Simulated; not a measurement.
Elements on the sites of an ideal diamond lattice, at a guessed lattice constant:

```
CELL_PARAMETERS angstrom
-5.77627 5.77627 0.00000
-5.77627 0.00000 5.77627
0.00000 5.77627 5.77627
ATOMIC_POSITIONS crystal
C 0.00000 0.50000 0.00000
C 0.00000 0.00000 0.50000
C 0.50000 0.50000 0.00000
C 0.50000 0.50000 0.50000
Ge 0.00000 0.00000 0.00000
Ge 0.50000 0.00000 0.00000
Ge 0.00000 0.50000 0.50000
Ge 0.37500 0.87500 0.37500
Sn 0.87500 0.87500 0.37500
Sn 0.87500 0.37500 0.37500
Sn 0.37500 0.87500 0.87500
Sn 0.37500 0.37500 0.87500
Pb 0.50000 0.00000 0.50000
Pb 0.87500 0.87500 0.87500
Pb 0.37500 0.37500 0.37500
Pb 0.87500 0.37500 0.87500
```

Cell and atoms were relaxed without symmetry on coarser meshes and computed once more. Theory: DFT r2SCAN, scalar-relativistic, plane waves, PAW.

Cutoff 500 eV; k points 5×5×5 on the computed 16-atom cell (Γ-centred); Gaussian smearing, width 0.10 eV; no spin polarisation.

The relaxation ran on 2×2×2 (shifted) and then 3×3×3 k points with a smearing of 0.1 eV, from sites shaken by 0.02 Å.

Problem. What does the relaxation give?

Solution. A volume of 23.51 Å³/atom and no gap on the mesh. It lies 0.87 eV/atom above the elements' standard states (static lattices, no corrections for gases). The atoms leave their sites by 0.28 Å (root mean square) and 0.56 Å at most, and the cell stretches by up to 4.0 % at fixed volume.

```xyz
16
Lattice="-5.8363 5.8068 0.2774 -5.9695 0.1430 5.7870 -0.1986 5.8833 5.7293" Properties=species:S:1:pos:R:3 pbc="T T T"
C    -3.0067    0.1585    2.9222
C    -6.1657    3.2714    8.5422
C    -6.0983    8.7463    8.7628
C    -6.0994    5.8280    6.0372
Ge  -11.6909    5.9309    6.1255
Ge   -2.7582    2.7999    0.1922
Ge   -8.8051    8.7446    6.0336
Ge   -7.1485    4.4456    7.1639
Sn  -10.7239    7.8592    7.5476
Sn   -7.3519    7.1562    4.4527
Sn   -7.4056    7.5655   10.0239
Sn   -4.7299    7.2604    7.4419
Pb   -9.0001    5.8146    8.5241
Pb  -10.4242   10.3643   10.1242
Pb   -4.8819    4.3790    4.5322
Pb   -7.5509   10.3641    7.7092
```

The final mesh leaves forces up to 0.18 eV/Å and stresses up to 0.4 GPa: the relaxation ran on a coarser mesh, so the cell's shape, its bonds and its energy belong partly to that mesh.

Spin-orbit coupling is left out, which matters for the bands of heavy elements.

Cost: 2 runs of about 14 core-minutes in all (earlier runs that led there not counted), on Intel Xeon 6975P-C (Granite Rapids) (shared hosts).